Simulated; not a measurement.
input.yaml

```yaml
crystal:
  lattice:
    - [0.0, 2.7709016447, 2.7709016447]
    - [2.7709016447, 0.0, 2.7709016447]
    - [2.7709016447, 2.7709016447, 0.0]
  atoms:
    - { symbol: Ca, position: [0.0, 0.0, 0.0] }
hamiltonian:
  xc: b3lyp
  pseudopotentials:
    kind: paw
    paw:
      Ca: "pseudopotentials/Ca.paw"
basis:
  ecutwfc: 420
  fft_grid_basis: typed
kpoints:
  mp_grid: { grid: [5, 5, 5], shift: [0, 0, 0] }
magnetization:
  spin_polarized: false
scf:
  occupations: { method: fermi_dirac, width: 0.1 }
```

Output

```
Engine: dft, x86_64-unknown-linux-gnu
Pseudopotentials: kind: paw
Pseudopotential: Ca, paw, valence charge 10, recommended cutoff 420 eV (normal) 
Functional definition: B3LYP
  parameter a0 = 0.2
  parameter ax = 0.72
  parameter ac = 0.81
  exchange = (1 - a0 - ax)*slater_x + ax*b88_x + a0*exact_x
  correlation = (1 - ac)*vwn_rpa_c + ac*lyp_c
Crystal: 1 atoms, lattice volume = 42.549 Å³
Basis set: ecut = 420 eV, 869 PW (Γ), exchange–correlation on 54×54×54 points (8 copies of the dense FFT grid, shifted against one another)
Bands: 9, of which v1, the nominal top of the filled ones, is band 5 counted from 1 (4 counted from 0)
Symmetry: 48 space group operations
Space group: Fm-3m (ITA 225), of the structure as read, at distance tolerance 3.5e-5 Å
k-points: 10 of 125
Non-local potential: Ca, projectors of the file, l = 0: 3, l = 1: 2, l = 2: 2
PAW form: soft (Blöchl's): semilocal exchange-correlation on the pseudo side does not see the compensation charge
PAW frozen core: Ca, regenerated for the run's functional, and the local potential with it (the file was generated under x = pbe(κ = 0.804, μ = 0.2195149727645171), c = pbe(β = 0.06672455060314922))
PAW one-centre angular grid: Ca, 110 points (default); XC on 64 Gauss nodes
Initial density: superposition of atomic densities (neutral atoms: chi_scale 0, normalization atom), corrected by the library's trained network
Initial wavefunctions: pseudopotential atomic-orbital guess
Functional: x = 0.1 slater + 0.9 b88, c = 0.19 vwn_rpa + 0.81 lyp, warm-up for x = 0.08 slater + 0.72 b88 + 0.2 exact, c = 0.19 vwn_rpa + 0.81 lyp
SCF iter   1: F=—  HF=-1821.594449 eV  |F-HF|=—  |Δ(HF+E_count)|=         —  Δρ=3.12e-3  dr2=3.76e-3  ethr=1.77e-3  ⟨swp⟩=10.4  Hψ=516  notcnv=0
SCF iter   2: F=—  HF=-1821.594696 eV  |F-HF|=—  |Δ(HF+E_count)|=   2.47e-4  Δρ=1.47e-3  dr2=5.99e-4  ethr=3.76e-5  ⟨swp⟩=3.5  Hψ=247  notcnv=0
iter 3 solved again at ethr=2.99e-7 eV; its pass at ethr=5.99e-6 eV (dr2=2.99e-5 eV) is discarded
SCF iter   3: F=—  HF=-1821.595115 eV  |F-HF|=—  |Δ(HF+E_count)|=   4.19e-4  Δρ=3.73e-4  dr2=2.97e-5  ethr=2.99e-7  ⟨swp⟩=3.4  Hψ=340  notcnv=0
SCF iter   4: F=—  HF=-1821.595160 eV  |F-HF|=—  |Δ(HF+E_count)|=   4.45e-5  Δρ=4.47e-5  dr2=7.58e-7  ethr=2.97e-7  ⟨swp⟩=3.0  Hψ=166  notcnv=0
SCF iter   5: F=—  HF=-1821.595161 eV  |F-HF|=—  |Δ(HF+E_count)|=   1.93e-6  Δρ=9.05e-6  dr2=4.32e-8  ethr=7.58e-9  ⟨swp⟩=4.1  Hψ=215  notcnv=0
SCF iter   6: F=-1821.595162 eV  HF=-1821.595162 eV  |F-HF|=5.64e-11  |Δ(HF+E_count)|=   8.77e-8  Δρ=1.71e-6  dr2=7.53e-10  ethr=4.32e-10  ⟨swp⟩=4.1  Hψ=182  notcnv=0
SCF 1 converged in 6 iterations: F = -1821.595162 eV  dr2 = 7.53e-10
Initial density: handed on by an earlier stage of this run
Initial wavefunctions: those handed on with the density
Functional: x = 0.08 slater + 0.72 b88 + 0.2 exact, c = 0.19 vwn_rpa + 0.81 lyp
Frozen-core exchange: fock
iter 1 solved again at ethr=1.65e-5 eV; its pass at ethr=1.00e-1 eV (dr2=1.65e-3 eV) is discarded
SCF iter   1: F=—  HF=-1822.767624 eV  |F-HF|=—  |Δ(HF+E_count)|=         —  Δρ=2.45e-3  dr2=7.03e-3  ethr=1.65e-5  ⟨swp⟩=5.9  Hψ=506  notcnv=0
eigensolver tolerance schedule calibrated: the retry pair's looser diagonalisation under-reported the residual by θ = 0.68 (0.18/decade); ethr = c·dr2/N_el runs at the constant in force after the calibration composes with the one it found (an armed cap, an earlier calibration), c = 3.1e-2
SCF iter   2: F=—  HF=-1822.774273 eV  |F-HF|=—  |Δ(HF+E_count)|=   6.65e-3  Δρ=1.45e-3  dr2=2.13e-3  ethr=1.59e-5  ⟨swp⟩=3.6  Hψ=215  notcnv=0
SCF iter   3: F=—  HF=-1822.775028 eV  |F-HF|=—  |Δ(HF+E_count)|=   7.55e-4  Δρ=4.82e-4  dr2=1.30e-4  ethr=5.58e-6  ⟨swp⟩=3.2  Hψ=232  notcnv=0
SCF iter   4: F=—  HF=-1822.775067 eV  |F-HF|=—  |Δ(HF+E_count)|=   3.95e-5  Δρ=1.71e-4  dr2=1.98e-5  ethr=3.64e-7  ⟨swp⟩=3.6  Hψ=233  notcnv=0
SCF iter   5: F=-1822.775075 eV  HF=-1822.775075 eV  |F-HF|=1.52e-7  |Δ(HF+E_count)|=   7.75e-6  Δρ=2.57e-5  dr2=5.72e-7  ethr=4.98e-8  ⟨swp⟩=4.0  Hψ=241  notcnv=0
SCF 2 stopped early in 5 iterations: F = -1822.775075 eV  dr2 = 5.72e-7
hybrid outer 1: dexx = +1.568e-2 eV, tail = 6.97e-6 eV
Frozen-core exchange: fock
SCF iter   1: F=—  HF=-1822.775136 eV  |F-HF|=—  |Δ(HF+E_count)|=         —  Δρ=2.23e-5  dr2=1.44e-7  ethr=3.48e-7  ⟨swp⟩=5.2  Hψ=259  notcnv=0
SCF iter   2: F=-1822.775136 eV  HF=-1822.775136 eV  |F-HF|=4.00e-9  |Δ(HF+E_count)|=   2.17e-7  Δρ=1.22e-5  dr2=4.71e-8  ethr=8.51e-10  ⟨swp⟩=4.3  Hψ=197  notcnv=0  defer=1
SCF 3 converged in 2 iterations: F = -1822.775136 eV  dr2 = 4.71e-8
hybrid outer 2: dexx = +3.079e-7 eV, tail = 1.06e-7 eV, Δε = 2.41e-3 eV (about 3.51e-4 eV left of the loop's levels)
hybrid SCF converged: 2 outer / 7 inner (+6 warm-up), last move |dexx| = 3.08e-7 eV, tail = 1.06e-7 eV
Stability not checked: this state was not tested for a lower state beside it, because the functional holds exact exchange (a hybrid, or Hartree-Fock), whose exchange loop this test does not read (fock_operator; see scf.lower_state_search)
Free energy (F): -1822.775136 eV
Frozen-core exchange: fock
Harris-Foulkes:  -1822.775136 eV  (|F-HF|=4.00e-9)
Internal energy: -1822.762766 eV  (E = F + TS)
E sigma→0 (E₀):  -1822.768951 eV
Entropy (-TS):   -0.012370 eV (-12.370 meV/atom)
Fermi energy:    5.167520 eV
--- Per-component energies (eV) ---
  E_band       = -194.010072
  E_kinetic    = 275.204809
  E_local      = -851.010780  (includes V_loc(G=0)·N_el)
  E_nonlocal   = 64.460654
  E_hartree    = 284.410346
  E_xc         = -110.669304
  E_vxc        = -137.333878  (∫ρ·V_xc dr)
  E_exx        = -25.473034  (= α·E_x^exact, valence–valence)
  E_paw        = -863.946918  (= ΣΔE_a)
  E_vpaw       = -63.208942  (= ΣTr[D̂ρ^β])
  E_aug_tail   = -0.000006  (compensation charges beyond the density's cutoff)
  E_ewald      = -595.657992
  E_core_change = -0.080540  (= ΣΔE_core)
  E_smearing   = -0.012370  (= −TS)
  E_closure    = 0.000000  (closes the sum)
  Σ components = -1822.775136   (vs F -1822.775136, Δ=2.27e-13)
--- Band table (eV; the first three rows and the last of 10) ---
  k-point 0: bands = ["-40.2241", "-20.0065", "-20.0065", "-20.0065", "0.1852", "8.3425", "8.3425"]
  k-point 1: bands = ["-40.2194", "-20.0568", "-20.0131", "-20.0131", "0.9543", "7.6233", "8.4902"]
  k-point 2: bands = ["-40.2118", "-20.1357", "-20.0240", "-20.0240", "3.0066", "5.9718", "8.2420"]
  k-point 9: bands = ["-40.2073", "-20.1124", "-20.0789", "-20.0490", "4.4770", "6.4707", "6.6042"]
  guard bands above this table: 2 of the run's 9 bands. The solve was not asked for them (output.publish_guard_bands: true or output.eigenvalues: true publishes all)
```

Time and hardware: the run behind this took 1.8 s (wall time) on 4 threads (processor not recorded). The program was a development build.
